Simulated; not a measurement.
Si2C: before and after

Method: DFT PBE, scalar-relativistic, plane waves, PAW. Settings: cutoff 420 eV, Γ-centred meshes no coarser than 0.19 Å⁻¹ for metals and 0.3 Å⁻¹ for insulators (2π included), Gaussian smearing.

The start was the CaC2 type (I4/mmm, No. 139), relaxed within its symmetry. A cell of 6 atoms (2 times the primitive one) was then disturbed at random, relaxed without symmetry and relaxed once more on a fine mesh. The k mesh leaves about 4 meV/atom of noise in metals.

Before:

```
Si C
1.0
    -1.87928    1.87928    3.02639
     1.87928   -1.87928    3.02639
     1.87928    1.87928   -3.02639
Si C
2 1
Direct
  0.70579 0.70579 0.00000
  0.29421 0.29421 0.00000
  0.00000 0.00000 0.00000
```

After:

```
Si C
1.0
     3.05193    0.00000    0.00000
     0.00000    5.02049    0.00000
    -1.00033    0.00000    4.86679
Si C
4 2
Direct
  0.17810 0.07213 0.41557
  0.33625 0.48353 0.01834
  0.66375 0.98353 0.98166
  0.82190 0.57213 0.58443
  0.26190 0.44425 0.39492
  0.73810 0.94425 0.60508
```

Is this a distortion of the same structure or a reconstruction, and what lowers the energy?

A reconstruction, from I4/mmm (No. 139) to P2_1 (No. 4). Each Si has on average 6 Si contacts in place of 5, longer on average (2.67 → 2.81 Å); each C has on average 4 Si contacts in place of 2, longer on average (1.78 → 1.91 Å).

What does it gain?

911 meV/atom, with the volume going from 14.25 to 12.43 Å³/atom. Against the elements the energy goes from 1.25 to 0.34 eV/atom, so the compound stays hypothetical.

Time and hardware: 6 of the runs behind this (inputs of 2 to 6 atoms) took 1.4 s to 4 min of wall time each (median 35 s), on one thread of Arm Neoverse V2 (where recorded). For example: PBE single point (6 atoms), 3.4 s; PBE cell relaxation (3 runs, 3 to 6 atoms), 67 s to 4 min each. The times give a sense of scale, and aren't a controlled comparison. Some hosts were shared, so the times are rough. The program was a development build.
